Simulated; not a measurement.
Two states of MnN

```
CELL_PARAMETERS angstrom
2.09777 2.09777 0.00000
-2.09777 2.09777 0.00000
0.00000 0.00000 4.19554
ATOMIC_POSITIONS crystal
Mn 0.00000 0.00000 0.00000
Mn 0.50000 0.50000 0.50000
N 0.00000 0.00000 0.50000
N 0.50000 0.50000 0.00000
```

Method: r2SCAN; PAW, plane waves to 500 eV, 7×7×5 Γ-centred mesh, fermi-dirac occupations (width 0.1 eV), atoms fixed.

State A: Mn1 down, Mn2 up (collinear spin). State B: Mn1 up, Mn2 up (collinear spin).

**Question.** Compare the two self-consistent states.

**Answer.** State A is lower by 61.6 meV an atom at zero smearing; in free energy at this smearing B lies +59.9 meV an atom from A.

```json
{"state": "A", "free energy (meV/atom)": "0.0", "largest moment in a small sphere (μB)": "3.34", "net moment (μB/cell)": "0.00", "gap on mesh (eV)": "metal", "pressure (GPa)": "-0.7", "largest force (eV/Å)": "0.00"}
{"state": "B", "free energy (meV/atom)": "59.9", "largest moment in a small sphere (μB)": "3.31", "net moment (μB/cell)": "7.34", "gap on mesh (eV)": "metal", "pressure (GPa)": "-0.4", "largest force (eV/Å)": "0.00"}
```

Origin: a known structure type with other elements, at an estimated volume, so it need not be a known compound. Caveats: semilocal functionals often miss the gap of such magnets; the k mesh is coarse if the cell is a metal.

Run times: of two timed runs behind this (inputs of 4 atoms), the shorter took 21 s of wall time and the longer 76 s, on one thread (processor not recorded). The program was a development build.
